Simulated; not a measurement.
Computed with an electronic-structure code, DFT PBE, scalar-relativistic, plane waves, PAW. Settings: cutoff 420 eV, Γ-centred meshes spaced at most about 0.3 Å⁻¹, and about 0.25 Å⁻¹ or finer for metals (2π included), Gaussian smearing. No spin polarisation.

All energies are static (0 K, no zero-point motion).

Two forms of InSe5 were relaxed alike.

A.

```cif
data_structure
_symmetry_space_group_name_H-M 'P4/mmm'
_symmetry_Int_Tables_number 123
_cell_length_a 4.1834
_cell_length_b 4.1834
_cell_length_c 9.6208
_cell_angle_alpha 90.000
_cell_angle_beta 90.000
_cell_angle_gamma 90.000
_cell_volume 168.37
loop_
_atom_site_label
_atom_site_type_symbol
_atom_site_symmetry_multiplicity
_atom_site_Wyckoff_symbol
_atom_site_fract_x
_atom_site_fract_y
_atom_site_fract_z
_atom_site_occupancy
In1 In 1 c 0.50000 0.50000 0.00000 1
Se1 Se 2 e 0.00000 0.50000 0.50000 1
Se2 Se 2 h 0.50000 0.50000 0.31462 1
Se3 Se 1 a 0.00000 0.00000 0.00000 1
```

B.

```cif
data_structure
_symmetry_space_group_name_H-M 'P-62m'
_symmetry_Int_Tables_number 189
_cell_length_a 6.5780
_cell_length_b 6.5780
_cell_length_c 3.8122
_cell_angle_alpha 90.000
_cell_angle_beta 90.000
_cell_angle_gamma 120.000
_cell_volume 142.86
loop_
_atom_site_label
_atom_site_type_symbol
_atom_site_symmetry_multiplicity
_atom_site_Wyckoff_symbol
_atom_site_fract_x
_atom_site_fract_y
_atom_site_fract_z
_atom_site_occupancy
In1 In 1 a 0.00000 0.00000 0.00000 1
Se1 Se 2 c 0.66667 0.33333 0.00000 1
Se2 Se 3 g 0.35580 0.00000 0.50000 1
```

Question: Which is lower in energy, and by how much?

Answer: B is lower, by 59 meV/atom. A has space group P4/mmm (No. 123), 28.1 Å³/atom and no gap on its mesh; B has space group P-62m (No. 189), 23.8 Å³/atom and no gap. The denser one is the lower, and pressure would at first widen the difference. Even the lower one lies +0.17 eV/atom against the reference forms of the elements (uncorrected), so neither is stable at this level. In A, In has 6 Se at 2.96–3.03 Å; around Se on a site of symmetry mmm lie 4 Se at 2.75 Å and 4 Se at 2.96 Å; Se on a site of symmetry 4mm is surrounded by 4 Se at 2.75 Å and 1 In at 3.03 Å; 1 more site not described. In B, In is surrounded by 6 Se at 3.02 Å; around Se on a site of symmetry -6 lie 6 Se at 2.85 Å; around Se on a site of symmetry m2m lie 4 Se at 2.85 Å and 2 In at 3.02 Å. Both come from invented guesses.

In P4/mmm, P-62m an odd number of electrons in the primitive cell allows no gap without spin; a larger cell or a magnetic state could open one. Cells relaxed within their symmetry can be saddle points.
